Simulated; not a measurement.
# Mo chain started as a zigzag, moments started antiparallel: period, moment and channels by functional, part 2 of 4

Aim: how far do the period, the moment and the conductance of the Mo chain started as a zigzag, moments started antiparallel depend on the functional, the datasets and spin-orbit coupling, and at what cost?

DFT PBE, plane waves, PAW; relaxation of a chain's period (the session's first sound run).

So far. Step 2 (Relaxing the period, level PBE, cutoff 420 eV): The cell's length comes to 3.096 Å with no moment. That is -40 % against the start, more than a small adjustment.

## (3) The perfect wire, level PBE, cutoff 420 eV

This step: DFT PBE, plane waves, PAW; channels and complex bands of a perfect chain.

At the relaxed period the Bloch states of the perfect chain are found at each energy: those that move forward count the open channels, and those that decay describe how a disturbance dies away inside the wire itself. An energy step of 0.035 eV is under the 0.039 eV that the program asks for its thermal average at 300 K.

input.yaml reads:

```yaml
crystal:
  lattice:
    - [9.0, 0.0, 0.0]
    - [0.0, 7.5, 0.0]
    - [0.0, 0.0, 3.0962538412]
  atoms:
    - { symbol: Mo, position: [0.411949103, 0.5, 0.0] }
    - { symbol: Mo, position: [0.588050897, 0.5, 0.5] }
kpoints:
  mp_grid: { grid: [1, 1, 26] }
  band_path: { path: ["Γ", Z], npoints: 60 }
scf:
  occupations: { method: fermi_dirac, width: 0.05 }
hamiltonian:
  xc: pbe
output:
  transmission:
    e_range: [-2, 2]
    de: 0.035
    kmesh: [1, 1]
    reduced_basis: true
    leads: [[0, 0]]
  dos: { projected: true, e_range: [-6, 4] }
  write_potential: true
  write_density: true
  volumetric_format: npy
  elf: true
```

Run with:

```
$ dft run input.yaml --threads 4 --pin off --max-ram 8192MiB --backend cpu --events-out ev --progress --plain --runs-dir out
```

Numbers of over 12 decimals in the logs are rounded to 6 here.

What it wrote:

```text
[...]
Crystal: 2 atoms, lattice volume = 208.997 Å³
Basis set: ecut = 420 eV, 4093 PW (Γ)
Bands: 18, of which v1, the nominal top of the filled ones, is band 14 counted from 1 (13 counted from 0)
Symmetry: 8 space group operations
[...]
k-points: 14 of 26
[...]
SCF iter   1: F=—  HF=-9906.057169 eV  |F-HF|=—  |Δ(HF+E_count)|=         —  Δρ=9.77e-3  dr2=1.32e-1  ethr=1.77e-3  ⟨swp⟩=6.0  Hψ=1266  notcnv=0
[...]
SCF iter   8: F=-9906.046594 eV  HF=-9906.046594 eV  |F-HF|=1.05e-8  |Δ(HF+E_count)|=   2.03e-7  Δρ=2.69e-6  dr2=1.89e-8  ethr=3.57e-10  ⟨swp⟩=3.1  Hψ=704  notcnv=0
SCF 1 converged in 8 iterations: F = -9906.046594 eV  dr2 = 1.89e-8
[...]
NSCF: frozen V_eff on 61 k-points
transmission: 4 of 24 steps passed
transmission: 8 of 24 steps passed
[...]
transmission: 24 of 24 steps passed
WARN: The output density's exchange-correlation potential varies sharply where the density is thin. Do not read a vacuum level from v_tot or v_xc, or from such a field of the output density. On a cell that repeats whose density bears no net charge and no dipole along the vacuum's axis use v_es (v_loc + v_h of the components); under efield.dipole_correction with no amplitude use v_es + v_field, which holds any externa [...]
Second SCF, for the conductance: iteration 1, dr2 6.308e-4 eV
Second SCF, for the conductance: iteration 2, dr2 1.176e-4 eV
Second SCF, for the conductance: iteration 3, dr2 2.130e-5 eV
Second SCF, for the conductance: iteration 4, dr2 2.328e-6 eV
Second SCF, for the conductance: iteration 5, dr2 2.456e-7 eV
Second SCF, for the conductance: iteration 6, dr2 1.960e-8 eV
transmission: 4 of 24 steps passed
transmission: 8 of 24 steps passed
[...]
transmission: 24 of 24 steps passed
SCF converged after 8 iterations
Free energy (F): -9906.046594 eV
[...]
Internal energy: -9906.037189 eV  (E = F + TS)
E sigma→0 (E₀):  -9906.041892 eV
Entropy (-TS):   -0.009405 eV (-4.702 meV/atom)
Fermi energy:    0.421512 eV
[...]
--- Band table (eV; the first three rows and the last of 14) ---
  k-point 0: bands = [... 10 lower, -2.1849, -1.6180, -1.5972, -0.3485, 0.4974, 0.6842, 1.6402, 1.6888]
  k-point 1: bands = [... 10 lower, -2.1968, -1.6056, -1.6037, -0.4543, 0.5394, 0.7916, 1.6609, 1.6988]
  k-point 2: bands = [... 10 lower, -2.2278, -1.6317, -1.5611, -0.6912, 0.6582, 1.0334, 1.6253, 1.7224]
  k-point 13: bands = [... 10 lower, -1.3937, -1.3937, 0.1687, 0.1687, 0.9059, 0.9059, 2.2278, 2.2278]
--- Transmission ---
  basis      : 595 plane waves across, 4 finite elements along
  points     : 1, standing for a mesh of 1 x 1
  filling    : by a second SCF (6 iterations) under fermi_dirac of width 0.025852 eV on a mesh of 1 x 1 x 53, whose Fermi level is 0.431506 eV
  energies   : 115 from -2.000000 to 1.990000 eV about the Fermi level, 0.035000 eV apart; the leads are filled to 0.000000 eV, and channels, transmission and decay are at -0.005000 eV
  crystal 0  : Mo2, at the sites [0, 0], period 3.0963 Å: whole cells are its period
    offset         : up to 0.0000 Å between an atom of the period and one for which it stands
    filled         : 0.0 meV under the level at which it is neutral
    channels       : 0.000000e0 a spin
    conductance    : 1.6985e13 S/m² at 300 K; may be off by some 0.4 % by where its bands' edges are placed, 0.0 % from the distance to neutral
    slowest decay  : 0.0585 /Å at (0.0000, 0.0000)
```

Wall time 2.2 min (4 threads of Arm Neoverse V1, shared host); peak memory 0.66 GiB; 5 min of CPU time.

In the SCF lines HF is the Harris–Foulkes energy and dr2 the Hartree energy of the density residual, in eV; the loop may stop once dr2 is under the threshold and the program's other checks hold. Hψ counts applications of the Hamiltonian.

This step gave:

- energy at zero smearing: -9906.0419 eV
- channels at the energy nearest the Fermi level, one spin: 0
- conductance of the lead as this run defines it: 0.1480 G₀
- slowest decay in the lead at the energy nearest the Fermi level: 0.0585 Å⁻¹
- band gap: 0.1634 eV

Table of open channels of the lead, one spin by energy, zero at the Fermi level:

```
energy (eV)  open channels of the lead, one spin
     -2.000                                    5
     -1.895                                    5
     -1.790                                    5
     -1.685                                    5
     -1.615                                    5
     -1.510                                    5
     -1.405                                    5
     -1.300                                    5
     -1.195                                    3
     -1.090                                    3
     -0.985                                    3
     -0.915                                    3
     -0.810                                    3
     -0.705                                    2
     -0.600                                    2
     -0.495                                    2
     -0.390                                    2
     -0.285                                    2
     -0.215                                    2
     -0.110                                    2
     -0.005                                    0
      0.100                                    1
      0.205                                    1
      0.310                                    2
      0.415                                    2
      0.485                                    4
      0.590                                    4
      0.695                                    4
      0.800                                    4
      0.905                                    4
      1.010                                    4
      1.115                                    4
      1.185                                    4
      1.290                                    6
      1.395                                    5
      1.500                                    5
      1.605                                    5
      1.710                                    5
      1.815                                    3
      1.885                                    3
```

The slowest values at each energy, most degenerate partners merged, listed up to 1.5 1/Å. Table of Im kz of the slowest decaying states by energy, zero at the Fermi level:

```
energy (eV)  decay 1 (Å⁻¹)  decay 2 (Å⁻¹)  decay 3 (Å⁻¹)  decay 4 (Å⁻¹)
     -2.000         0.0629          0.337          0.661          0.931
     -1.790          0.351          0.481          0.901           1.07
     -1.615          0.354          0.511          0.874           1.05
     -1.405          0.351          0.528          0.842           1.02
     -1.195         0.0728          0.342          0.534          0.808
     -0.985          0.154          0.326          0.532          0.773
     -0.810          0.184          0.307          0.526          0.742
     -0.600         0.0819          0.201          0.278          0.513
     -0.390          0.109          0.205          0.238          0.495
     -0.215          0.114          0.193          0.199          0.476
     -0.005         0.0585          0.101          0.104          0.186
      0.205         0.0556         0.0927          0.170          0.410
      0.415         0.0566          0.152          0.364          0.473
      0.590          0.153          0.313          0.420          0.621
      0.800          0.177          0.225          0.344          0.537
      1.010         0.0830          0.195          0.244          0.416
      1.185          0.096          0.205          0.233          0.245
      1.395          0.109          0.214          0.350          0.811
      1.605          0.178          0.219          0.431          0.773
      1.815        0.00704          0.197          0.221          0.488
```

The electronic bands at the labelled points (eV, zero at the Fermi level):

```
  point  band 11  band 12  band 13  band 14  band 15  band 16  band 17  band 18
      Γ    -2.61    -2.04    -2.02    -0.77     0.08     0.26     1.22     1.27
halfway    -2.41    -2.30    -1.76    -1.49     0.95     1.01     1.73     1.79
      Z    -1.82    -1.82    -0.25    -0.25     0.48     0.48     1.81     1.81
```

ELF in the ca plane at fractional y = 0.500, with atoms of Mo within 0.2 Å of it. It is the smooth field of the valence electrons, not physical close to the nuclei.

Ten even steps from '0' (0.00) to '9' (0.74), each cell a mean:
```
0000000000000000
0000000000000000
0000000111000000
0001111222111100
1111222222222111
2222223333322222
4333333343333333
4333457888754333
4323699989996323
5433799646997334
5544589878985445
6554456777654455
8887544555445788
5799633555336997
6799732454237997
9997532343235799
5544333444333445
3333333333333333
3322222222222223
2222111101111222
1111000000000111
0000000000000000
0000000000000000
0000000000000000
```
Columns run along c (3.1 Å), rows up along a (9.0 Å). Atoms in or near the plane, at fractional coordinates: Mo at (0.00, 0.41), Mo at (0.50, 0.59).

Electrostatic potential energy in the ca plane at fractional y = 0.500, with atoms of Mo within 0.2 Å of it. With pseudopotentials it is smooth inside the atoms' cores, unlike the true potential.

Values in eV, 24 rows by 16 columns, each cell a mean:
```
  4   4   4   4   4   4   4   4   4   4   4   4   4   4   4   4
  4   3   3   3   3   3   3   3   3   3   3   3   3   3   3   3
  3   3   3   3   3   3   3   3   3   3   3   3   3   3   3   3
  3   3   3   3   3   3   3   3   3   3   3   3   3   3   3   3
  3   3   3   3   3   3   2   2   2   2   2   3   3   3   3   3
  3   3   3   2   2   1   1   0   0   0   1   1   2   2   3   3
  2   2   1   0  -1  -3  -5  -6  -7  -6  -5  -3  -1   0   1   2
  1   1  -1  -3  -8 -15 -24 -31 -33 -31 -24 -15  -8  -3  -1   1
  1   0  -3 -10 -24 -42 -58 -69 -71 -69 -58 -42 -24 -10  -3   0
  0  -1  -5 -15 -35 -57 -75 -78 -78 -78 -75 -57 -35 -15  -5  -1
 -4  -4  -6 -13 -28 -47 -64 -73 -75 -73 -64 -47 -28 -13  -6  -4
-26 -24 -19 -15 -16 -23 -33 -41 -44 -41 -33 -23 -16 -15 -19 -24
-64 -61 -51 -36 -21 -12 -10 -10 -10 -10 -10 -12 -21 -36 -51 -61
-78 -78 -73 -55 -33 -15  -5  -2  -1  -2  -5 -15 -33 -55 -73 -78
-77 -77 -69 -52 -31 -13  -4  -1   0  -1  -4 -13 -31 -52 -69 -77
-54 -50 -41 -28 -15  -6  -2   0   1   0  -2  -6 -15 -28 -41 -50
-15 -14 -11  -7  -3  -1   1   2   2   2   1  -1  -3  -7 -11 -14
 -2  -2  -1   0   1   1   2   3   3   3   2   1   1   0  -1  -2
  1   2   2   2   2   3   3   3   3   3   3   3   2   2   2   2
  3   3   3   3   3   3   3   3   3   3   3   3   3   3   3   3
  3   3   3   3   3   3   3   3   3   3   3   3   3   3   3   3
  3   3   3   3   3   3   3   3   3   3   3   3   3   3   3   3
  3   3   3   3   3   4   4   4   4   4   4   4   3   3   3   3
  4   4   4   4   4   4   4   4   4   4   4   4   4   4   4   4
```
Columns run along c (3.1 Å; values clipped at the 3rd and 97th percentile), rows up along a (9.0 Å). Atoms in or near the plane, at fractional coordinates: Mo at (0.00, 0.41), Mo at (0.50, 0.59).

Valence density in the ca plane at fractional y = 0.500, with atoms of Mo within 0.2 Å of it. It is the smooth field of the valence electrons, not physical close to the nuclei.

Ten even steps from '0' (0.0 e/Å³) to '9' (6.6 e/Å³), each cell a mean:
```
0000000000000000
0000000000000000
0000000000000000
0000000000000000
0000000000000000
0000000000000000
0000000000000000
0000011222110000
0000136888631000
0001259999952100
0001247898742100
2211123343321112
7653111111111356
9985210000012589
9985200000002589
5532100000001235
1000000000000000
0000000000000000
0000000000000000
0000000000000000
0000000000000000
0000000000000000
0000000000000000
0000000000000000
```
Columns run along c (3.1 Å), rows up along a (9.0 Å). Atoms in or near the plane, at fractional coordinates: Mo at (0.00, 0.41), Mo at (0.50, 0.59).

By hand: the program gives 1.6985 × 10^13 S/m² over the cell's cross-section of 67.50 Å² = 6.750 × 10^-19 m², so one cell conducts 1.146 × 10^-5 S. Divided by G0 = 2e²/h = 7.748 × 10^-5 S this is 0.148 G0, a resistance of 87.2 kΩ.

At the computed energy nearest the Fermi level there are 0 channels a spin, and the thermal average gives 0.148 G₀; the gap is 0.16 eV.

## (4) The relaxed wire

This step: DFT LDA, plane waves, PAW; relaxation of a chain's period.

The relaxation is repeated under another functional. LDA has no gradient terms and tends to overbind, so it marks the short end of the likely bond lengths.

input.yaml reads:

```yaml
crystal:
  lattice:
    - [9.0, 0.0, 0.0]
    - [0.0, 7.5, 0.0]
    - [0.0, 0.0, 5.1670093134]
  atoms:
    - { symbol: Mo, position: [0.423684789, 0.5, 0.0], spin: 3.0 }
    - { symbol: Mo, position: [0.576315211, 0.5, 0.5], spin: -3.0 }
magnetization:
  spin_polarized: true
kpoints:
  mp_grid: { grid: [1, 1, 16] }
scf:
  occupations: { method: fermi_dirac, width: 0.05 }
hamiltonian:
  xc: lda
relax:
  cell: { fix: [a, b, alpha, beta, gamma] }
  max_steps: 60
```

What it wrote:

```text
[...]
Crystal: 2 atoms, lattice volume = 348.773 Å³
Basis set: ecut = 420 eV, 6819 PW (Γ)
Bands: 21, of which v1, the nominal top of the filled ones, is band 14 counted from 1 (13 counted from 0)
Symmetry: 4 space group operations
[...]
k-points: 9 of 16
[...]
Starting moments: Σ|m| = 6 μB on 2 of 2 sites
[...]
0.000000      -0.000000       0.033560
  P = ⅓ Tr σ = -0.1484 GPa (-1.484 kbar)
--- Relaxed structure (13 steps of the walk, 12 accepted, 1 SCFs on fresh bases) ---
[...]
cell:  # Å, volume = 204.2156 Å³
    - [9.0, 0, 0]
    - [0, 7.5, 0]
    - [0, 0, 3.025416]
  atoms:
    - { symbol: Mo, position: [0.412572, 0.500000, 0] }
    - { symbol: Mo, position: [0.587428, 0.500000, 0.500000] }
[key lines of the parts left out:]
SCF converged after 6 iterations
Magnetization: 0.0000 μB (14.0000 up, 14.0000 down)
Free energy (F): -9678.789847 eV
Fermi energy:    0.206200 eV
```

The job ended after 100 s (4 threads; peak memory 0.57 GiB; 3.1 min of CPU time).

The steps of the relaxation:

```
step  energy less that of the first step (eV)  largest force component (eV/Å)  pressure (GPa)  volume (Å³)
   1                                   0.0000                          1.6209           -2.01       348.77
   2                                  -0.9477                          1.2362           -2.16       337.01
   3                                  -1.8470                          0.2744           -1.77       320.00
   4                                  -2.2655                          0.4659           -0.98       302.85
   5                                  -2.7195                          0.8178           -0.89       285.42
   6                                  -3.0293                          1.1500           -0.52       268.34
   7                                  -3.6483                          0.6857           -2.82       255.69
   8                                  -4.4734                          0.2935           -2.86       238.39
   9                                  -5.1036                          1.7658           -2.81       221.72
  10                                  -4.9720                          5.5845            3.25       204.79
  11                                  -5.3654                          0.6174           -1.51       213.47
  12                                  -5.4596                          0.0567           -0.20       204.91
  13                                  -5.4600                          0.0021           -0.15       204.22
 14*                                  -5.4596                          0.0029           -0.15       204.22
```

Relaxation steps marked * repeat the geometry before them on a plane-wave basis chosen anew for their cell, so energy and pressure can jump there. Relaxation step 10 was tried and not accepted.

The run keeps the 4 symmetry operations that it works with, so distortions that break them were not tested.

```
cell as run  before  after   change
      c (Å)   5.167  3.025  -41.4 %
```

The atoms that moved most (Å, along periodic axes as changes of fractional coordinates times the final cell, across vacuum about the mean position):

```
atom      dx     dy     dz  length
 Mo1  -0.100  0.000  0.000   0.100
 Mo2   0.100  0.000  0.000   0.100
```

The relaxed structure:

```cif
data_structure
_symmetry_space_group_name_H-M 'P 1'
_symmetry_Int_Tables_number 1
_cell_length_a 9.0000
_cell_length_b 7.5000
_cell_length_c 3.0254
_cell_angle_alpha 90.000
_cell_angle_beta 90.000
_cell_angle_gamma 90.000
_cell_volume 204.22
loop_
_atom_site_label
_atom_site_type_symbol
_atom_site_fract_x
_atom_site_fract_y
_atom_site_fract_z
_atom_site_occupancy
Mo1 Mo 0.41257 0.50000 0.00000 1
Mo2 Mo 0.58743 0.50000 0.50000 1
```

The cell's length comes to 3.025 Å, -2.3 % against the first run, with no moment. That is -41 % against the start, more than a small adjustment.

The cell shrank by 41.4 % in its periodic edges. From the first step to the last the energy fell by 5.460 eV, across changes of basis, and the largest move was 0.10 Å (Mo1 and 1 other atom alike).

## (5) The perfect wire, level LDA, cutoff 420 eV

This step: DFT LDA, plane waves, PAW; channels and complex bands of a perfect chain.

The channels are counted again under LDA, at the period that it gave.

input.yaml reads:

```yaml
crystal:
  lattice:
    - [9.0, 0.0, 0.0]
    - [0.0, 7.5, 0.0]
    - [0.0, 0.0, 3.0254162454]
  atoms:
    - { symbol: Mo, position: [0.41257212, 0.5, 0.0] }
    - { symbol: Mo, position: [0.58742788, 0.5, 0.5] }
kpoints:
  mp_grid: { grid: [1, 1, 27] }
  band_path: { path: ["Γ", Z], npoints: 60 }
scf:
  occupations: { method: fermi_dirac, width: 0.05 }
hamiltonian:
  xc: lda
output:
  transmission:
    e_range: [-2, 2]
    de: 0.035
    kmesh: [1, 1]
    reduced_basis: true
    leads: [[0, 0]]
  dos: { projected: true, e_range: [-6, 4] }
```

What it wrote:

```text
[...]
Crystal: 2 atoms, lattice volume = 204.216 Å³
Basis set: ecut = 420 eV, 3953 PW (Γ)
Bands: 18, of which v1, the nominal top of the filled ones, is band 14 counted from 1 (13 counted from 0)
Symmetry: 8 space group operations
[...]
k-points: 14 of 27
[...]
k-point 13: bands = [... 10 lower, -1.8141, -1.5658, -0.1407, 0.1292, 0.6982, 0.7650, 2.0091, 2.1641]
--- Transmission ---
  basis      : 595 plane waves across, 4 finite elements along
  points     : 1, standing for a mesh of 1 x 1
[...]
crystal 0  : Mo2, at the sites [0, 0], period 3.0254 Å: whole cells are its period
[...]
filled         : 0.0 meV over the level at which it is neutral
    channels       : 0.000000e0 a spin
[...]
slowest decay  : 0.0328 /Å at (0.0000, 0.0000)
[key lines of the parts left out:]
SCF converged after 8 iterations
Free energy (F): -9678.790515 eV
Fermi energy:    0.206291 eV
```

It took 1.9 min on 4 threads; peak memory 0.63 GiB.

Open channels of the lead, one spin against energy, zero at the Fermi level:

energy (eV), open channels of the lead, one spin and a bar:
```
   -2.000       5.00 ##############################
   -1.790       5.00 ##############################
   -1.615       5.00 ##############################
   -1.405       5.00 ##############################
   -1.195       3.00 ##################
   -0.985       3.00 ##################
   -0.810       3.00 ##################
   -0.600       2.00 ############
   -0.390       2.00 ############
   -0.215       2.00 ############
   -0.005       0.00 
    0.205       1.00 ######
    0.415       2.00 ############
    0.590       4.00 ########################
    0.800       4.00 ########################
    1.010       4.00 ########################
    1.185       4.00 ########################
    1.395       5.00 ##############################
    1.605       5.00 ##############################
    1.815       5.00 ##############################
```

At the computed energy nearest the Fermi level there are 0 channels a spin, and the thermal average gives 0.885 G₀; the gap is 0.06 eV.

(Part 2 of 4 ends here.)

[Logs are printed without paths, hosts, clocks, repeated set-up lines and the standing remarks that a program may print on its own settings, such as how far it seeks lower states.]

[Hosts, paths, dates, database ids (printed as entryN), source tags and the programs' standing remarks are cut or masked in the printed files.]
